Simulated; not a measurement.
Structure optimisation: potassium, diamond

All numbers below come from an electronic-structure code, DFT, PBE, plane waves (420 eV) with PAW, scalar-relativistic.

k-point mesh 6×6×6, Fermi-Dirac smearing 0.1 eV, no spin polarisation. Cell and atoms relax.

Starting structure:

```yaml
crystal:
  lattice:
    - [0.00000, 4.58340, 4.58340]
    - [4.58340, 0.00000, 4.58340]
    - [4.58340, 4.58340, 0.00000]
  atoms:
    - { symbol: K, position: [0.12500, 0.12500, 0.12500] }
    - { symbol: K, position: [0.87500, 0.87500, 0.87500] }
```

Q: What cell does the relaxation end in?

A: Fd-3m with a = 9.636 Å; 111.83 Å³ per atom against 96.29 at the start (16.1 %).

Q: How much energy does the relaxation gain?

A: 10.7 meV per atom.

Path of the relaxation (the plane waves are chosen anew near the end, which can shift the energy a little):

```
step  E − E(final) (meV/atom)  V (Å³/atom)  P (GPa)  max force (eV/Å)
   0                    10.69       96.286     0.24             0.000
   1                     9.03       97.452     0.22             0.000
   2                     0.21      109.914     0.03             0.000
   3                     0.04      111.827     0.00             0.000
   4                     0.00      111.827     0.00             0.000
```

Time and hardware: the PBE relaxation behind this (2 atoms in its input) took 17 s (wall time) on one thread (processor not recorded). The program was a development build.
